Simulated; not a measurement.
An input:

```yaml
crystal:
  lattice:
    - [3.4868098319, 0.0, 0.0]
    - [-1.7434049159, 3.0196658926, 0.0]
    - [0.0, 0.0, 5.622319534]
  atoms:
    - { symbol: Dy, position: [0.3333333333, 0.6666666667, 0.25], spin: 4.663 }
    - { symbol: Dy, position: [0.6666666667, 0.3333333333, 0.75], spin: 4.663 }
hamiltonian:
  xc: pbe
  pseudopotentials:
    kind: paw
    paw:
      Dy: "pseudopotentials/Dy.paw"
basis:
  ecutwfc: 420
  fft_grid_basis: typed
kpoints:
  mp_grid: { grid: [13, 13, 7], shift: [0, 0, 0] }
magnetization:
  spin_polarized: true
scf:
  occupations: { method: fermi_dirac, width: 0.05 }
output:
  stress: true
```

Output

```
Warning: where this run starts from atoms, the 4f shell of Dy (site 0, from 0) starts with a moment of 4.54 μB, by Hund's first rule and in the place of the 4.66 μB that the deck gives it, the electrons of either spin spread evenly over its orbitals. The first iterations hold it so, then one of them chooses the order of the orbitals in the run's own bands; that SCF has its whole band count from the start. From atoms the spins of two such shells start parallel, and a state with them opposed can lie lower; the other sense is tried behind the close alone, where the run goes by scf.lower_state_search: standard or full and nothing bars that. To start from spheres of the given moment, with no order chosen, type scf.initial_density.shell_occupations: []
Warning: where this run starts from atoms, the 4f shell of Dy (site 1, from 0) starts with a moment of 4.54 μB, by Hund's first rule and in the place of the 4.66 μB that the deck gives it, the electrons of either spin spread evenly over its orbitals. The first iterations hold it so, then one of them chooses the order of the orbitals in the run's own bands; that SCF has its whole band count from the start. From atoms the spins of two such shells start parallel, and a state with them opposed can lie lower; the other sense is tried behind the close alone, where the run goes by scf.lower_state_search: standard or full and nothing bars that. To start from spheres of the given moment, with no order chosen, type scf.initial_density.shell_occupations: []
Engine: dft, x86_64-unknown-linux-gnu
Pseudopotentials: kind: paw
Pseudopotential: Dy, paw, valence charge 20, recommended cutoff 420 eV (normal) 
Functional definition: PBE
  parameter kappa = 0.804
  parameter beta = 0.06672455060314922
  exchange = pbe_x(kappa = kappa, mu = beta*pi^2/3)
  correlation = pbe_c(beta = beta)
Crystal: 2 atoms, lattice volume = 59.197 Å³
Basis set: ecut = 420 eV, 1141 PW (Γ)
Bands: 30, of which v1, the nominal top of the filled ones, is band 20 counted from 1 (19 counted from 0)
Symmetry: 24 space group operations
Space group: P63/mmc (ITA 194), of the structure as read, at distance tolerance 3.9e-5 Å
Magnetic group: BNS 194.263 (UNI 1493), of the structure as read, at distance tolerance 3.9e-5 Å
k-points: 84 of 1183
Non-local potential: Dy, projectors of the file, l = 0: 3, l = 1: 2, l = 2: 2, l = 3: 3
PAW form: soft (Blöchl's): semilocal exchange-correlation on the pseudo side does not see the compensation charge
PAW one-centre angular grid: Dy, 590 points (default); XC on 64 Gauss nodes
Initial density: superposition of atomic densities (chi_scale 0.1, normalization cell)
Initial wavefunctions: pseudopotential atomic-orbital guess
Functional: x = pbe(κ = 0.804, μ = 0.2195149727645171), c = pbe(β = 0.06672455060314922)
SCF iter   1: F=—  HF=-21212.074932 eV  |F-HF|=—  |Δ(HF+E_count)|=         —  Δρ=3.29e-2 (↑7.50e-3 ↓3.29e-2)  dr2=7.35e-1  dr2_m=1.00e-1  M=9.170 μB ∫|m|=9.231 μB  β_m=0.30  ethr=3.10e-3  ⟨swp⟩=5.5  Hψ=18729  notcnv=0  defer=28
spin=Collinear: Kerker preconditioning applied to the charge; magnetization (m = ρ↑ − ρ↓) channel mixes plain (no charge-response kernel on spin).
SCF iter   2: F=—  HF=-21210.739889 eV  |F-HF|=—  |Δ(HF+E_count)|=    1.34e0  Δρ=2.23e-2 (↑3.91e-3 ↓2.23e-2)  dr2=2.71e-1  dr2_m=7.10e-2  M=9.175 μB ∫|m|=9.247 μB  β_m=0.61  ethr=1.84e-3  ⟨swp⟩=2.6  Hψ=9649  notcnv=0  defer=2
SCF iter   3: F=—  HF=-21211.051357 eV  |F-HF|=—  |Δ(HF+E_count)|=   3.11e-1  Δρ=1.81e-2 (↑6.24e-3 ↓1.81e-2)  dr2=3.01e-1  dr2_m=1.93e-2  M=9.201 μB ∫|m|=9.367 μB  β_m=0.54  ethr=6.76e-4  ⟨swp⟩=2.6  Hψ=8836  notcnv=0  defer=3
SCF iter   4: F=—  HF=-21209.773335 eV  |F-HF|=—  |Δ(HF+E_count)|=    1.28e0  Δρ=2.94e-3 (↑1.59e-3 ↓2.94e-3)  dr2=9.92e-3  dr2_m=1.35e-3  M=9.205 μB ∫|m|=9.417 μB  β_m=0.77  ethr=6.76e-4  ⟨swp⟩=3.0  Hψ=10640  notcnv=0  defer=3
SCF iter   5: F=—  HF=-21209.712732 eV  |F-HF|=—  |Δ(HF+E_count)|=         —  Δρ=2.05e-2 (↑1.36e-3 ↓2.05e-2)  dr2=4.20e-2  dr2_m=5.71e-2  M=9.342 μB ∫|m|=9.431 μB  β_m=0.77  ethr=2.48e-5  ⟨swp⟩=2.0  Hψ=11359  notcnv=0  defer=13
...
SCF iter  21: F=—  HF=-21210.603288 eV  |F-HF|=—  |Δ(HF+E_count)|=   3.84e-7  Δρ=1.37e-5 (↑1.68e-6 ↓1.37e-5)  dr2=1.65e-8  dr2_m=2.38e-8  M=9.357 μB ∫|m|=9.370 μB  β_m=0.21  ethr=8.30e-10  ⟨swp⟩=2.0  Hψ=20025  notcnv=0  defer=59
SCF iter  22: F=—  HF=-21210.603289 eV  |F-HF|=—  |Δ(HF+E_count)|=   1.41e-6  Δρ=1.18e-5 (↑1.15e-6 ↓1.18e-5)  dr2=1.22e-8  dr2_m=1.74e-8  M=9.357 μB ∫|m|=9.370 μB  β_m=0.29  ethr=4.12e-11  ⟨swp⟩=2.1  Hψ=20437  notcnv=0  defer=59
SCF iter  23: F=—  HF=-21210.603292 eV  |F-HF|=—  |Δ(HF+E_count)|=   2.37e-6  Δρ=1.11e-5 (↑2.50e-6 ↓1.11e-5)  dr2=3.48e-8  dr2_m=1.43e-8  M=9.357 μB ∫|m|=9.370 μB  β_m=0.38  ethr=3.06e-11  ⟨swp⟩=3.1  Hψ=25596  notcnv=0  defer=59
SCF iter  24: F=—  HF=-21210.603294 eV  |F-HF|=—  |Δ(HF+E_count)|=   2.72e-6  Δρ=7.89e-6 (↑2.62e-6 ↓7.89e-6)  dr2=1.40e-8  dr2_m=7.28e-9  M=9.357 μB ∫|m|=9.370 μB  β_m=0.92  ethr=3.06e-11  ⟨swp⟩=3.3  Hψ=26985  notcnv=0  defer=59
SCF iter  25: F=—  HF=-21210.603297 eV  |F-HF|=—  |Δ(HF+E_count)|=   2.76e-6  Δρ=5.64e-6 (↑2.54e-6 ↓5.64e-6)  dr2=1.14e-8  dr2_m=4.79e-9  M=9.358 μB ∫|m|=9.370 μB  β_m=0.96  ethr=3.06e-11  ⟨swp⟩=3.7  Hψ=29027  notcnv=0  defer=59
SCF iter  26: F=-21210.603298 eV  HF=-21210.603298 eV  |F-HF|=3.08e-8  |Δ(HF+E_count)|=   5.26e-7  Δρ=1.04e-5 (↑9.23e-7 ↓1.04e-5)  dr2=3.92e-8  dr2_m=1.63e-8  M=9.358 μB ∫|m|=9.370 μB  ethr=2.85e-11  ⟨swp⟩=3.4  Hψ=49921  notcnv=0
SCF 2 converged in 26 iterations: F = -21210.603298 eV  dr2 = 3.92e-8
SCF converged after 26 iterations
Magnetization: 9.3575 μB (24.6788 up, 15.3212 down)
Absolute magnetization: 9.3682 μB (∫|ρ↑−ρ↓|, with the PAW one-centre terms)
Spin contamination: 0.1367 ħ² per cell (⟨S²⟩ above its minimum at these occupations)
Per-site moments (μB) at R_I (Å): [(4.6553245172676805, 1.4262740623174697), (4.655324517267678, 1.4262740623174697)]
Free energy (F): -21210.603298 eV
Harris-Foulkes:  -21210.603298 eV  (|F-HF|=3.08e-8)
Internal energy: -21210.505110 eV  (E = F + TS)
E sigma→0 (E₀):  -21210.554204 eV
Entropy (-TS):   -0.098188 eV (-49.094 meV/atom)
Fermi energy:    13.343627 eV
--- Per-component energies (eV) ---
  E_band       = 35.867040
  E_kinetic    = 735.454922
  E_local      = -6709.501138  (includes V_loc(G=0)·N_el)
  E_nonlocal   = 1554.787117
  E_hartree    = 2775.175900
  E_xc         = -366.331274
  E_vxc        = -421.083624  (∫ρ·V_xc dr)
  E_paw        = -13822.374805  (= ΣΔE_a)
  E_vpaw       = -674.122186  (= ΣTr[D̂ρ^β])
  E_aug_tail   = -0.000007  (compensation charges beyond the density's cutoff)
  E_ewald      = -5377.715824
  E_smearing   = -0.098188  (= −TS)
  E_closure    = -0.000000  (closes the sum)
  Σ components = -21210.603298   (vs F -21210.603298, Δ=0.00e0)
--- Stress (GPa, compression-positive) ---
        4.451064       0.119352      -0.000000
        0.119352       4.313248      -0.000000
       -0.000000      -0.000000       3.820920
  P = ⅓ Tr σ = 4.1951 GPa (41.951 kbar)
--- Band table (eV; the first three rows and the last of 392) ---
  k-point 0 ↑: bands = ["-33.5482", "-33.4688", "-9.8662", "-9.1241", "-9.1239", "-9.0046", "-9.0045", "-8.9866", "8.2028", "9.9261", "9.9474", "9.9665", "9.9733", "10.0283", "10.0435", "10.0472", "10.0627", "10.5866", "10.5918", "10.5997", "10.7109", "10.7157", "10.7412", "11.1645", "14.7914", "15.4528", "15.4704", "15.5671", "16.1703", "16.1885"]
  k-point 1 ↑: bands = ["-33.5443", "-33.4728", "-9.8260", "-9.1184", "-9.1180", "-9.0338", "-9.0106", "-9.0104", "8.3601", "9.9243", "9.9448", "9.9694", "9.9782", "10.0215", "10.0412", "10.0496", "10.0657", "10.5828", "10.5979", "10.6020", "10.7025", "10.7182", "10.7417", "11.0904", "14.6125", "15.3798", "15.3968", "15.4258", "16.0460", "16.0638"]
  k-point 2 ↑: bands = ["-33.5333", "-33.4839", "-9.7116", "-9.1648", "-9.1016", "-9.1012", "-9.0273", "-9.0271", "8.8068", "9.9226", "9.9381", "9.9744", "9.9924", "10.0077", "10.0345", "10.0556", "10.0689", "10.5836", "10.5836", "10.6196", "10.6777", "10.7248", "10.7418", "10.8073", "14.3429", "15.0655", "15.2922", "15.3085", "15.7682", "15.7855"]
  k-point 195 ↓: bands = ["-31.4173", "-31.4109", "-8.4318", "-8.3908", "-7.8329", "-7.7725", "-7.7265", "-7.6711", "11.6999", "11.9547", "13.0460", "13.0566", "13.2031", "13.2248", "13.3084", "13.3114", "13.8173", "13.9708", "14.1327", "14.1790", "14.2313", "14.2478", "14.3096", "14.3410", "14.4008", "14.4322", "15.5438", "15.8260", "17.1548", "17.9461"]
```

Open f shells have many self-consistent states, so the state found may not be the lowest.

Cost: the PBE equation of state behind this (2 atoms in its input) needed 2.1 min (wall time) on 4 threads (processor not recorded). The program was a development build.
